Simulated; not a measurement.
The calculation used DFT PBE, scalar-relativistic, plane waves, PAW. All cells share a 420 eV cutoff and Γ-centred k meshes spaced at most about 0.3 Å⁻¹ (2π included). No spin polarisation in the final relaxations.

Temperature and zero-point effects are left out.

Compare these two cells of Hf2SnO6, each relaxed at this level.

A.

```cif
data_structure
_symmetry_space_group_name_H-M 'P-3m1'
_symmetry_Int_Tables_number 164
_cell_length_a 3.5789
_cell_length_b 3.5789
_cell_length_c 9.0488
_cell_angle_alpha 90.000
_cell_angle_beta 90.000
_cell_angle_gamma 120.000
_cell_volume 100.38
loop_
_atom_site_label
_atom_site_type_symbol
_atom_site_symmetry_multiplicity
_atom_site_Wyckoff_symbol
_atom_site_fract_x
_atom_site_fract_y
_atom_site_fract_z
_atom_site_occupancy
Hf1 Hf 2 d 0.33333 0.66667 0.33592 1
Sn1 Sn 1 a 0.00000 0.00000 0.00000 1
O1 O 2 d 0.33333 0.66667 0.58078 1
O2 O 2 d 0.66667 0.33333 0.91432 1
O3 O 2 c 0.00000 0.00000 0.25228 1
```

B.

```cif
data_structure
_symmetry_space_group_name_H-M 'I4/mmm'
_symmetry_Int_Tables_number 139
_cell_length_a 3.6172
_cell_length_b 3.6172
_cell_length_c 15.3419
_cell_angle_alpha 90.000
_cell_angle_beta 90.000
_cell_angle_gamma 90.000
_cell_volume 200.73
loop_
_atom_site_label
_atom_site_type_symbol
_atom_site_symmetry_multiplicity
_atom_site_Wyckoff_symbol
_atom_site_fract_x
_atom_site_fract_y
_atom_site_fract_z
_atom_site_occupancy
Hf1 Hf 4 e 0.50000 0.50000 0.33272 1
Sn1 Sn 2 b 0.50000 0.50000 0.00000 1
O1 O 4 d 0.00000 0.50000 0.25000 1
O2 O 8 g 0.50000 0.00000 0.08409 1
```

Task: Which arrangement of the elements on these sites is preferred, and by what margin?

Result: A is lower, by 11 meV/atom. The two share one framework of sites and differ in which element sits where. A has Hf and Sn ordered on fluorite sites, space group P-3m1 (No. 164), 11.2 Å³/atom and a gap of 2.36 eV on its mesh; B has Hf and Sn ordered on fluorite sites, space group I4/mmm (No. 139), 11.2 Å³/atom and a gap of 1.40 eV. Counting O atoms around Hf and Sn (those within 1.25 times the shortest such distance or 1.15 times the sum of covalent radii), A and B both have Hf 8, Sn 8. Both come from invented guesses.

These runs have no spin–orbit coupling, which can matter for Hf. Kohn–Sham gaps at this level usually fall short of measured ones. Cells relaxed within their symmetry can be saddle points.

Of two of the runs behind this (PBE cell relaxation; inputs of 9 atoms), the shorter took 67 s of wall time and the longer 1.9 min, on one thread of Arm Neoverse V2. Launch command: `dft run input.yaml --threads 1 --pin off --max-ram 2560MiB --backend cpu --events-out ev --progress --plain --runs-dir out`. The hosts were shared, and the program was a development build.
